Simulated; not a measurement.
All numbers below come from DFT PBE, scalar-relativistic, plane waves, PAW. All cells share a 420 eV cutoff and Γ-centred k meshes spaced at most about 0.3 Å⁻¹ (about 0.25 or finer for metals, 2π included). No spin polarisation.

All energies are static (0 K, no zero-point motion).

**Question.** Order these relaxed structures of IrRu2 by energy, lowest first, with the energy over the lowest of them.
A. Space group Fm-3m (No. 225), cubic, a = 5.871 Å. Around Ru lie 4 Ir at 2.54 Å and 6 Ru at 2.94 Å; Ir is surrounded by 8 Ru at 2.54 Å.
B. Space group P-3m1 (No. 164), trigonal, a = 2.730 Å, c = 13.027 Å. Ru on its first site has 12 Ru at 2.65–2.73 Å; around Ru on its second site lie 9 Ru at 2.65–2.73 Å and 3 Ir at 2.69 Å; Ir has 3 Ru at 2.69 Å and 9 Ir at 2.73–2.77 Å.
C. Space group P6/mmm (No. 191), hexagonal, a = 4.289 Å, c = 2.698 Å. Around Ru lie 3 Ru at 2.48 Å, 2 Ru at 2.70 Å and 6 Ir at 2.82 Å; Ir is surrounded by 2 Ir at 2.70 Å and 12 Ru at 2.82 Å.
D. Space group Fd-3m (No. 227), cubic, a = 7.075 Å. Ru has 6 Ru at 2.50 Å and 6 Ir at 2.93 Å; around Ir lie 12 Ru at 2.93 Å and 4 Ir at 3.06 Å.

**Answer.** B (0 meV/atom), C (252 meV/atom), D (652 meV/atom), A (759 meV/atom). Forms: B P-3m1; C P6/mmm; D cubic Laves (C15) type, Fd-3m; A fluorite type, Fm-3m. Counting all near atoms (those within 1.25 times the shortest distance at each site; a plus sign parts nearer from farther groups): B has Ru 12, Ir 12; C has Ru 11, Ir 14; D has Ru 6+6, Ir 16; A has Ru 4+6, Ir 8. All come from invented guesses. The lowest form computed isn't among them: it has Ru and Ir ordered on hcp sites, space group P6_3/mmc (No. 194), 14.0 Å³/atom and lies 23 meV/atom below the best shown.

These runs have no spin–orbit coupling, which can matter for Ir. Cells relaxed within their symmetry can be saddle points. Some types were kept out of the candidates beforehand, so the set may lack a known form.
